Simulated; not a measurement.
# Structure search for B3Pd

Theory: DFT PBE, scalar-relativistic, plane waves, PAW. All cells share a 420 eV cutoff and Γ-centred k meshes spaced at most about 0.3 Å⁻¹ (about 0.25 or finer for metals, 2π included). No spin polarisation.

Energies over the elements count from the elements' standard structures at the same level, with no fitted energy shifts.

All energies are static (0 K, no zero-point motion). Larger cells and other orderings weren't all tried, so the list isn't exhaustive. The k mesh leaves some 4 meV/atom of noise in the energy of each metallic cell. No dispersion correction is applied, so the spacing and binding between layers, chains or molecules are poorly described (Immm), and this can change margins and order among such cells.

Invented guesses were relaxed alike, and ends that match in structure were merged. ΔE counts from the first row. Coordination counts B atoms around Pd (those within 1.25 times the shortest such distance or 1.15 times the sum of covalent radii, 1.27 where that leaves under three; a plus sign parts nearer from farther groups). The ends were matched against large subsets of the Crystallography Open Database and the Materials Project, so a missing match doesn't prove that a structure is unreported.

```tsv
#	reached from	type and space group	atoms	Å³/atom	coordination	ΔE (meV/atom)	gap on mesh (eV)	in databases
1	random cell	P-3m1 (No. 164)	4	8.5	Pd 8	0	0.00	no match
2	a cell proposed by chemical analogy	P-3m1 (No. 164)	8	8.6	Pd 4	56	0.00	no match
3	a relaxed cell, shaken at random and relaxed again	Pmn2_1 (No. 31)	8	8.7	Pd 3+4	70	0.00	no match
4	a cell proposed by chemical analogy	P-6m2 (No. 187)	4	8.7	Pd 6	75	0.00	no match
5	Ag3Sb type (Pmmn), changed on relaxing	Immm (No. 71)	4	15.1	Pd 4+2	113	0.00	no match
6	random cell	P6/mmm (No. 191)	4	8.9	Pd 12	114	0.00	no match
7	Na3As type (P6_3/mmc)	Na3As, P6_3/mmc (No. 194)	8	9.7	Pd 11	990	0.00	no match
8	TiAl3 (D0_22) type (I4/mmm)	TiAl3 (D0_22), I4/mmm (No. 139)	4	8.8	Pd 12	1108	0.00	no match
9	random cell	BiF3 (D0_3), Fm-3m (No. 225)	4	9.0	Pd 8+6	1277	0.00	no match
10	Li3N type (P6/mmm)	Li3N, P6/mmm (No. 191)	4	12.4	Pd 8	1291	0.00	no match
```

The lowest: Space group P-3m1 (No. 164), trigonal, a = 2.891 Å, c = 4.685 Å. B on a site of symmetry -3m is surrounded by 6 B at 1.78 Å and 2 Pd at 2.34 Å; around B on a site of symmetry 3m lie 3 B at 1.78 Å, 3 B at 2.08 Å and 3 Pd at 2.40 Å; Pd has 8 B at 2.34–2.40 Å. Its energy over the elements is +0.17 eV/atom. A positive value: parting into the elements would lower its energy. An observed structure of this formula, if there is one, may be missing.

```
B Pd
1.0
     2.89065    0.00000    0.00000
    -1.44532    2.50338    0.00000
     0.00000    0.00000    4.68517
B Pd
3 1
Direct
  0.00000 0.00000 0.50000
  0.33333 0.66667 0.63283
  0.66667 0.33333 0.36717
  0.00000 0.00000 0.00000
```

The second: Space group P-3m1 (No. 164), trigonal, a = 2.922 Å, c = 9.274 Å. Around B on its first site lie 3 B at 1.86 Å, 3 B at 2.17 Å and 3 Pd at 2.23 Å; B on its second site has 4 B at 1.78–1.84 Å and 6 B at 2.11–2.17 Å; B on its third site is surrounded by 7 B at 1.78–1.86 Å and 1 Pd at 2.26 Å; Pd is surrounded by 4 B at 2.23–2.26 Å. Counting B atoms around Pd, the first has Pd 8 and the second has Pd 4. The first and the second both hold B–B nets. Cells relaxed within their symmetry can be saddle points.

Space group P-3m1 (No. 164). a = 2.922 Å, b = 2.922 Å, c = 9.274 Å, α = 90.00°, β = 90.00°, γ = 120.00°
```tsv
atom	site	symmetry	x	y	z
B	2c	3m.	0.0000	0.0000	0.7846
B	2d	3m.	0.3333	0.6667	0.9316
B	2d	3m.	0.6667	0.3333	0.8703
Pd	2d	3m.	0.3333	0.6667	0.3734
```

Some types were kept out of the candidates beforehand, so the set may lack a known form.
